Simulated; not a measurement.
## Energy ranking of Yb₄ScTl structures

The calculation used DFT PBE, scalar-relativistic, plane waves, PAW. All cells share a 420 eV cutoff and Γ-centred k meshes spaced at most about 0.3 Å⁻¹ (about 0.25 or finer for metals, 2π included). Spin is collinear in cells that carry moments; the others ran without spin or lost their moments.

Formation energies are uncorrected and refer to the elements' standard structures at the same level.

These are static total energies at zero pressure. Only the structures computed here compete, so a lower one can exist. Spin–orbit coupling, which can matter for Tl, is left out. The 4f shell of Yb is treated without a Hubbard U. The magnetic state reached may not be the lowest.

Invented guesses were relaxed alike, and ends that match in structure, energy and magnetic state were merged. ΔE counts from the first row. Coordination counts all near atoms (those within 1.25 times the shortest distance at each site; a slash parts the counts of unlike sites).

| # | reached from | type and space group | atoms | Å³/atom | coordination | ΔE (meV/atom) | gap on mesh (eV) | moments |
| --- | --- | --- | --- | --- | --- | --- | --- | --- |
| 1 | ZrTaTe4 type (P-3m1) | P-3m1 (No. 164) | 6 | 31.6 | Yb 12, Sc 12, Tl 12 | 0 | 0.00 | parallel, 0.4 μB |
| 2 | TaWSe4 type (P-6m2) | P-6m2 (No. 187) | 6 | 31.7 | Yb 12, Sc 12, Tl 12 | 15 | 0.00 | parallel, 0.4 μB |
| 3 | TiNbB4 type (P6/mmm) | P6/mmm (No. 191) | 6 | 28.9 | Yb 11, Sc 14, Tl 14 | 28 | 0.00 | none |
| 4 | HfZrB4 type (Pmmm) | Pmmm (No. 47) | 6 | 29.5 | Yb 11, Sc 14, Tl 14 | 66 | 0.00 | none |
| 5 | random cell | P4mm (No. 99) | 6 | 31.8 | Yb 9/12, Sc 9, Tl 9 | 135 | 0.00 | none |

The lowest: Space group P-3m1 (No. 164), trigonal, a = 3.618 Å, c = 16.712 Å. Yb on its first site is surrounded by 3 Sc at 3.43 Å and 9 Yb at 3.62–3.73 Å; Yb on its second site has 3 Tl at 3.30 Å and 9 Yb at 3.62–3.73 Å; Sc has 6 Yb at 3.43 Å and 6 Sc at 3.62 Å; Tl is surrounded by 6 Yb at 3.30 Å and 6 Tl at 3.62 Å. Its energy over the elements is −0.03 eV/atom. The formation energy is too near zero to say whether this cell lies below the elements. An observed structure of this formula, if there is one, may be missing.

```
CELL_PARAMETERS angstrom
3.61761 0.00000 0.00000
-1.80881 3.13295 0.00000
0.00000 0.00000 16.71232
ATOMIC_POSITIONS crystal
Yb 0.33333 0.66667 0.83731
Yb 0.33333 0.66667 0.34737
Yb 0.66667 0.33333 0.65263
Yb 0.66667 0.33333 0.16269
Sc 0.00000 0.00000 0.00000
Tl 0.00000 0.00000 0.50000
```

The second: Space group P-6m2 (No. 187), hexagonal, a = 3.611 Å, c = 16.832 Å. Around Yb on its first site lie 3 Sc at 3.44 Å and 9 Yb at 3.61–3.74 Å; around Yb on its second site lie 3 Tl at 3.31 Å and 9 Yb at 3.61–3.74 Å; around Sc lie 6 Yb at 3.44 Å and 6 Sc at 3.61 Å; around Tl lie 6 Yb at 3.31 Å and 6 Tl at 3.61 Å. Counting all near atoms, the first and the second both have Yb 12, Sc 12, Tl 12. Cells relaxed within their symmetry can be saddle points. Some structure types and database cells were kept out of the candidates from the start, so a known form may be missing.
